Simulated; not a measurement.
Notes on a calculation: LaSb, relaxed from a wurtzite start to space group P6_3/mmc (read at 0.02 Å)

Method: PBE, scalar-relativistic; no spin polarisation; PAW, 420 eV, Γ-centred 8×8×4 mesh, 0.05 eV Gaussian smearing. The datasets are the program's generated set soft_2.

The start was a prototype's sites filled with these elements. The Crystallography Open Database lists the compound in space group Fm-3m (rock salt), so this is a trial structure.

The first cell:

```
La Sb
1.0
     4.95633    0.00000    0.00000
    -2.47816    4.29231    0.00000
     0.00000    0.00000    8.11732
La Sb
2 2
Direct
  0.66667 0.33333 0.00000
  0.33333 0.66667 0.50000
  0.66667 0.33333 0.62520
  0.33333 0.66667 0.12520
```

The runs in order:

```csv
run,level,k-mesh,kind,V (Å³/atom),P (GPa),E − E(final) (meV/atom),gap on the mesh (eV)
1,PBE,8×8×4,cell and atoms relaxed,43.44,0.0,0.0,0.03
```

Cell and atoms are those of this level's equilibrium.

The final structure (symmetry read at 0.01 Å). Symmetry: P6_3/mmc, No. 194, hexagonal system. Conventional cell: a = 5.562 Å, b = 5.562 Å, c = 6.486 Å, α = 90.00°, β = 90.00°, γ = 120.00°. La (site symmetry -6m2) is surrounded by 5 Sb at 3.21 to 3.24 Å. Sb (site symmetry -6m2) is surrounded by 5 La at 3.21 to 3.24 Å. (Shells end 15 % past the nearest neighbour.)

At the final geometry the gap, band path included, is zero (metallic). The equation of state gives B0 = 39 GPa and B0′ = 4.2. Against the elements' standard states, run alike and uncorrected, the formation energy is -1.03 eV/atom. The runs in the table took roughly 4 core-minutes.

**Why it comes out so.**

Formal charges La³⁺, Sb³⁻ balance and leave closed shells on every ion, yet the run finds no gap: the anions' valence bands overlap the cations' empty bands. Semilocal functionals make gaps too small, by up to about 1 eV in such compounds, so the real crystal may have a narrow gap or be a semimetal.

Bader charges against formal ones: La +1.52 (+3), Sb −1.52 (−3). The cations give up 51 % of the formal charge; Bader charges stay under formal ones because the anions' density reaches into the cations' basins, the more so the higher the formal charge and the softer the anion.

Spin–orbit coupling, which matters for such heavy elements, is left out.

Hardware used for the timed run behind this: 2 threads of Arm Neoverse V2. The host was shared with other jobs. The program was a development build.
